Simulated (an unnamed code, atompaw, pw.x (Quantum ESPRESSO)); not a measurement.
# What a changed setting does to a pw.x run (bcc H)

Potential: PAW, atompaw 4.2.0.5, PBE; core none, reference 1s1; waves: 1s (bound): rc 1.20 bohr; 1s channel at 1.95 Ry: rc 1.40 bohr; 2p channel at 0.15 Ry: rc 1.40 bohr; 2p channel at 0.7 Ry: rc 1.40 bohr; local part: bessel scheme, radius 1.30 bohr; core correction: none; augmentation: sinc compensation charge, radius 1.25 bohr; PAW radius 1.40 bohr; waves and projectors: custom rrkj vanderbiltortho.

The reference run (k-mesh 18³, cutoffs 40/400 Ry, Fermi–Dirac 0.01 Ry, mixing_beta 0.4, conv_thr 1e-9, no spin) gives -1.56 GPa at 3.033 Å³/atom, where all-electron LAPW gives -2.27 GPa. This run, with its own iteration cap, changes conv_thr to 1.0, a wrong or extreme entry chosen on purpose.

```
&control
  calculation='scf', prefix='x', pseudo_dir='./', outdir='./tmp', tstress=.true., disk_io='none'
/
&system
  ibrav=0, nat=1, ntyp=1, ecutwfc=40, ecutrho=400, nbnd=7,
  occupations='smearing', smearing='fd', degauss=0.01
/
&electrons
  conv_thr=1, mixing_beta=0.4, electron_maxstep=70
/
ATOMIC_SPECIES
H 1.0 H.UPF
CELL_PARAMETERS angstrom
  -0.91187954 0.91187954 0.91187954
  0.91187954 -0.91187954 0.91187954
  0.91187954 0.91187954 -0.91187954
ATOMIC_POSITIONS crystal
H 0.0000 0.0000 0.0000
K_POINTS automatic
18 18 18 0 0 0
```

```bash
pw.x < H.scf.in > H.scf.out
```

Q: How does the run end?

A: It converges in 1 iterations; the free energy moves by +0.0 meV/atom and the pressure by -0.67 GPa. The result is not a property of the crystal.

```
Message from routine setup:
     using ibrav=0 with symmetry is DISCOURAGED, use correct ibrav instead
     lattice parameter (alat)  =       2.9847  a.u.
     unit-cell volume          =      20.4677 (a.u.)^3
     number of electrons       =         1.00
     number of Kohn-Sham states=            7
     kinetic-energy cutoff     =      40.0000  Ry
     charge density cutoff     =     400.0000  Ry
     scf convergence threshold =      1.0E+00
     Exchange-correlation= SLA PW PBX PBC
     number of k points=   195  Fermi-Dirac smearing, width (Ry)=  0.0100
     iteration #  1     ecut=    40.00 Ry     beta= 0.40
     the Fermi energy is     3.6694 ev
!    total energy              =      -1.07479684 Ry
     estimated scf accuracy    <       0.00000391 Ry
     smearing contrib. (-TS)   =      -0.00044892 Ry
     convergence has been achieved in   1 iterations
          total   stress  (Ry/bohr**3)                   (kbar)     P=      -22.30
     Message from routine punch:
     Nothing written, as per user request (disk_io='none')
```

The run took about 1.7 s on one core of a shared host (Intel(R) Xeon(R) Platinum 8559C, 192 threads, 1488 GiB, load 96).

Quantum ESPRESSO was version 7.5.
